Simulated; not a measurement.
Which form of Al₂Pt under pressure?

Method: DFT PBE, scalar-relativistic, plane waves, PAW. Settings: cutoff 420 eV, Γ-centred meshes spaced at most about 0.3 Å⁻¹, and about 0.25 Å⁻¹ or finer for metals (2π included), Gaussian smearing. No spin polarisation.

All energies are static (0 K, no zero-point motion). All cells are relaxed at this level.

```json
{"form": "A", "space group": "Fm-3m (No. 225)", "conventional cell": "a = 5.946 Å", "V (Å³/atom)": "17.52", "E over A (meV/atom)": "0"}
{"form": "B", "space group": "I4/mmm (No. 139)", "conventional cell": "a = 3.413 Å, c = 7.903 Å", "V (Å³/atom)": "15.35", "E over A (meV/atom)": "172"}
{"form": "C", "space group": "I4/mcm (No. 140)", "conventional cell": "a = 6.077 Å, c = 5.342 Å", "V (Å³/atom)": "16.44", "E over A (meV/atom)": "201"}
```

Question: Estimate the pressure at which each denser form shown overtakes A in enthalpy, neglecting compression, and say which comes first.

Answer: With H = E + PV and fixed volumes, the enthalpies cross at P = ΔE/(V_A − V) for a denser form of volume V). For B: 0.172 eV / 2.17 Å³ = 0.0793 eV/Å³ = 13 GPa. For C: 0.201 eV / 1.08 Å³ = 0.1861 eV/Å³ = 30 GPa. (1 eV/Å³ = 160.2 GPa.) B comes first. Past that, no form computed is denser than B, so the others never become lowest. The more open form is usually the softer one, so ΔV shrinks under load and the true crossing tends to lie higher; dense phases that weren't computed may step in before it.

Origin: A, reached from a cell as deposited in COD, among other starts; B and C, invented. Spin–orbit coupling, which can matter for Pt, is left out. Some candidate types were left out of the draw beforehand, so a known form may be missing.
